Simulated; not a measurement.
N started on an O site in cubic perovskite SrZrO3, 40 atoms, charge −1

All numbers come from an electronic-structure code (PAW, plane waves, no spin–orbit coupling) at the single k point (¼, ¼, ¼) without its symmetry partners. The atoms were relaxed with PBEsol in a fixed cell; other functionals are single points on those atoms unless said otherwise. The valence top and gap of the host come from its small cell on a dense mesh, with the band extrema sought between the mesh points, lined up by the mean potential, PBEsol gap 3.31 eV, HSE06 gap 4.90 eV. The charge correction uses an assumed dielectric constant of 30.

Cell: a = 8.260 Å, b = 8.260 Å, c = 8.260 Å, α = 90.00°, β = 90.00°, γ = 90.00°.

Nearest atoms after relaxation, from the placed atom (for vacancies from the middle of the vacant sites): Zr at 2.06 Å, Zr at 2.06 Å, Sr at 2.54 Å, Sr at 2.68 Å, O at 3.00 Å, O at 3.01 Å, O at 3.02 Å, O at 3.03 Å.

Chemical potentials μ are those of reference phases of the elements at zero temperature by the same functional (the usual solids, diamond for C, grey Sn, and the molecules H2, N2, O2, F2, Cl2, Br2 and S8).

| functional | E(defect) − E(host) − Σ nμ + q·E_VBM (eV) | monopole (eV) | alignment (eV) | formation energy at E_F = VBM (eV) | moment (μB) | wall time, shared host |
| --- | --- | --- | --- | --- | --- | --- |
| PBEsol | 3.99 | 0.08 | -0.10 | 3.97 | 0 (no spin) | 28 s (relaxation) |

(1) Estimate the formation energy and moment that HSE06 gives on these atoms.

(2) How does the monopole term follow by hand for this cubic cell?

HSE06 one-electron levels near the gap (the ten most localised at most), from the host's valence top, not corrected for the charge's images:

| level (eV) | spin | filling | atoms sharing it | element of the atom with most weight |
| --- | --- | --- | --- | --- |
| 0.21 | both | 2.00 | 2.8 | N |
| 0.43 | both | 2.00 | 2.5 | N |
| 0.55 | both | 2.00 | 2.6 | N |
| 5.19 | both | 0.00 | 16.2 | spread |

All elements are taken at their own reference at once; growth conditions shift these energies, within the limits that competing phases set.

The ideal cubic host may itself distort, and that gain is in these energies.

One k point and a cell of this size can leave errors of several tenths of an eV in such numbers.

## Answers

(1) 5.46 eV at E_F = VBM (5.47 eV before the monopole term 0.08 eV and the alignment -0.09 eV), moment 0 (no spin).

(2) q²·α·e²/(4πε₀)/(2εL) with the Madelung constant α = 2.837 and e²/4πε₀ = 14.40 eV·Å: 1 × 2.837 × 14.40 / (2 × 30 × 8.260) = 0.08 eV.

Hardware used for the timed run behind this: 7 threads of Arm Neoverse V2. The machine was shared with other jobs. The program was a development build.
